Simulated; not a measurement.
**Calculated Sb-121 NMR of the central transition for Li₅SbO₅ with one atom moved**

Cell: a COD entry, relaxed with r2SCAN at fixed cell and then changed (atom 4 (Li) moved by 0.10 Å).

```
Li Sb O
1.0
     4.86200   -1.99200    0.00000
     4.86200    1.99200    0.00000
    -1.88951    0.00000    5.47513
Li Sb O
5 1 5
Direct
  0.31012 0.31012 0.14056
  0.68988 0.68988 0.85944
  0.00000 0.00000 0.50000
  0.28945 0.28945 0.67348
  0.71410 0.71410 0.34479
  0.00000 0.00000 0.00000
  0.14400 0.14400 0.82623
  0.85600 0.85600 0.17377
  0.15699 0.15699 0.31757
  0.84301 0.84301 0.68243
  0.50000 0.50000 0.00000
```

Atom numbers follow the list; atoms alike are taken as one site, whose name carries the number of the first.

The numbers come from a DFT calculation (r2SCAN, plane waves and PAW, scalar-relativistic, 500 eV cutoff, Γ-centred 6×6×4 k-points, Fermi–Dirac smearing 0.02 eV).

Sb-121 has I = 5/2 and Q = -543.0 mb (Pyykkö 2018); at 21.1 T its Larmor frequency is ν₀ = 216.4 MHz (from the bare nuclear moment; shielding lowers the observed one by a per cent or two). Only the quadrupole interaction is simulated: positions count from each site's isotropic chemical shift, and shift anisotropy, dipolar and J coupling are left out.

Simulated pattern of one Sb site (static powder, Gaussian broadening 300 kHz):

```tsv
offset (kHz)	height
-4990.6	0
-4650.0	20
-4309.5	53
-3969.0	61
-3628.5	69
-3287.9	86
-2947.4	100
-2606.9	76
-2266.4	64
-1925.8	59
-1585.3	55
-1244.8	53
-904.3	52
-563.7	51
-223.2	51
117.3	44
457.8	42
798.4	46
1138.9	53
1479.4	68
1820.0	97
2160.5	67
2501.0	21
2841.5	0
```

**Question.** Which |C_Q| and η does the pattern imply?

**Answer.** The pattern spans 7046 kHz before broadening and its centre of gravity is at -1159 kHz, which fixes P_Q; the places of the horns and steps fix η. That gives P_Q = 204 MHz, |C_Q| = 203 MHz and η = 0.21. The sign of C_Q can't be read from the pattern.

Without spin–orbit coupling (the program notes it for Sb) the gradients can shift by some per cent, and by up to a factor of two, as the program warns. With these PAW files V_zz is typically within 2 to 3 % of all-electron values, but misses above 10 % occur on Sb. The atoms aren't relaxed after the move (largest force 0.4 eV/Å).

The run behind this (11 atoms in its input) needed 27 s of wall time on one thread of Intel Xeon 6975P-C (Granite Rapids). The command was `dft run input.yaml --threads 1 --pin off --max-ram 3072MiB --backend cpu --events-out ev --progress --plain --runs-dir out`. The host was shared, and the program was a development build.
